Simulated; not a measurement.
Theory: DFT PBE, scalar-relativistic, plane waves, PAW. Plane waves to 420 eV, a 6×6×6 mesh through Γ for the 12-atom cell and 0.02 eV Gaussian smearing; no spin polarisation.

Energies over the elements count from the elements' standard structures at the same level (O₂ as a molecule), with no fitted energy shifts.

Question: Propose a candidate for an orthorhombic semiconductor with formula Be₂CdO₃, with a gap near 2.0 eV, a formation energy near −2.11 eV/atom and about 9 Å³ per atom, in a cell of 12 atoms.

Answer: Be₂CdO₃, space group Cmc2_1 (No. 36). Around Be lie 4 O at 1.66–1.72 Å; Cd has 4 O at 2.23–2.30 Å and 1 O at 2.51 Å; O on a site of symmetry 1 is surrounded by 3 Be at 1.66–1.68 Å and 1 Cd at 2.23 Å; O on a site of symmetry m has 2 Be at 1.72 Å, 2 Cd at 2.26–2.30 Å and 1 Cd at 2.51 Å.

```yaml
crystal:
  lattice:
    - [4.54691, -2.59492, 0.00000]
    - [4.54691, 2.59492, 0.00000]
    - [0.00000, 0.00000, 4.72717]
  atoms:
    - { symbol: Be, position: [0.47475, 0.16558, 0.99643] }
    - { symbol: Be, position: [0.16558, 0.47475, 0.49643] }
    - { symbol: Be, position: [0.52525, 0.83442, 0.49643] }
    - { symbol: Be, position: [0.83442, 0.52525, 0.99643] }
    - { symbol: Cd, position: [0.18880, 0.81120, 0.01296] }
    - { symbol: Cd, position: [0.81120, 0.18880, 0.51296] }
    - { symbol: O, position: [0.15920, 0.41913, 0.14741] }
    - { symbol: O, position: [0.58087, 0.84080, 0.14741] }
    - { symbol: O, position: [0.74691, 0.25309, 0.03966] }
    - { symbol: O, position: [0.41913, 0.15920, 0.64741] }
    - { symbol: O, position: [0.84080, 0.58087, 0.64741] }
    - { symbol: O, position: [0.25309, 0.74691, 0.53966] }
```

| Property | Result |
| --- | --- |
| Volume per atom | 9.30 Å³ |
| Density | 5.31 g/cm³ |
| Energy over the elements | −2.107 eV/atom |
| Gap on the 6×6×6 mesh of the 12-atom cell | 2.00 eV |

The cell was found from a proposed guess, not taken from experiment. The answer needn't be unique; the calculation gave this one.

Kohn–Sham gaps at this level usually fall short of measured ones. A later test with randomly moved atoms came back to the same energy, though modes that don't fit the test's cell weren't probed.

Time and hardware: of two of the runs behind this (PBE cell relaxation; inputs of 12 atoms), the shorter took 56 s of wall time and the longer 2 min, on one thread of Intel Xeon Platinum 8259CL (Skylake/Cascade Lake). Launch command: `dft run input.yaml --threads 1 --pin off --max-ram 2560MiB --backend cpu --events-out ev --progress --plain --runs-dir out`. The hosts were shared with other jobs. The program was a development build.
